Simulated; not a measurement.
All numbers below come from DFT PBE, scalar-relativistic, plane waves, PAW. Settings: cutoff 420 eV, Γ-centred meshes spaced at most about 0.3 Å⁻¹, and about 0.25 Å⁻¹ or finer for metals (2π included), Gaussian smearing. Spin is collinear in cells that carry moments; the others ran without spin or lost their moments.

Each guess is relaxed in cell and atoms at zero pressure, on a coarse mesh first where it starts far from rest and then on a converged one. The steps can't lower the symmetry of the start, but it can rise. Energies are static (0 K, no zero-point motion).

Two unrelaxed guesses for PtWSe4:

A.

```
CELL_PARAMETERS angstrom
2.90107 -5.02843 0.00000
2.90107 5.02843 0.00000
0.00000 0.00000 4.70197
ATOMIC_POSITIONS crystal
Pt 0.00000 0.00000 0.50000
W 0.50000 0.50000 0.00000
Se 0.17008 0.82992 0.00000
Se 0.82992 0.17008 0.00000
Se 0.00000 0.50000 0.50000
Se 0.50000 0.00000 0.50000
```

B.

```
CELL_PARAMETERS angstrom
0.00000 4.18647 4.18647
4.18647 0.00000 4.18647
4.18647 4.18647 0.00000
ATOMIC_POSITIONS crystal
Pt 0.25000 0.25000 0.25000
W 0.00000 0.00000 0.00000
Se 0.12094 0.62635 0.62635
Se 0.62635 0.62635 0.62635
Se 0.62635 0.62635 0.12094
Se 0.62635 0.12094 0.62635
```

**Question.** Where do they end, and which end is lower?

**Answer.** A ends lower, by 0.67 eV/atom. A: Cmmm at 22.9 Å³/atom → Cmmm at 28.4 Å³/atom; B: F-43m at 24.5 Å³/atom → F-43m at 19.0 Å³/atom. Counting Se atoms around Pt and W (those within 1.25 times the shortest such distance or 1.15 times the sum of covalent radii, 1.27 where that leaves under three; a plus sign parts nearer from farther groups; the shortest distance is added where it exceeds 1.18 times the sum of covalent radii), the end of A has Pt 4, W 2+4 and the end of B has Pt 12 from 3.2 Å, W 12. The end of A holds Se–Se chains (shortest 2.53 Å); in the end of B the shortest Se–Se distance is 2.71 Å, near bonding range too. End of A. Conventional cell: a = 5.055 Å, b = 8.160 Å, c = 8.251 Å. Around Pt lie 4 Se at 2.40 Å; Se on a site of symmetry m2m is surrounded by 1 W at 2.65 Å, 3 Se at 2.81–2.85 Å and 2 W at 2.90 Å; W is surrounded by 2 Se at 2.65 Å and 4 Se at 2.90 Å; 1 more site not described. End of B. Conventional cell: a = 7.690 Å. Around Pt lie 12 Se at 3.19 Å and 4 W at 3.33 Å; W is surrounded by 12 Se at 3.19 Å and 4 Pt at 3.33 Å; Se has 6 Se at 2.71–2.72 Å, 3 Pt at 3.19 Å and 3 W at 3.19 Å.

Ends held by symmetry can be saddle points. Neither end is the lowest form computed: that has space group I-42m (No. 121) and lies 0.78 eV/atom below the better end. Even the lowest of the cells shown lies +0.76 eV/atom against the elements. No dispersion correction is applied, so the spacing and binding between layers, chains or molecules are poorly described (Cmmm), and this can change margins and order among such cells. Spin–orbit coupling, which can matter for Pt and W, is left out. The magnetic state reached may not be the lowest. Some types were kept out of the candidates beforehand, so the set may lack a known form.
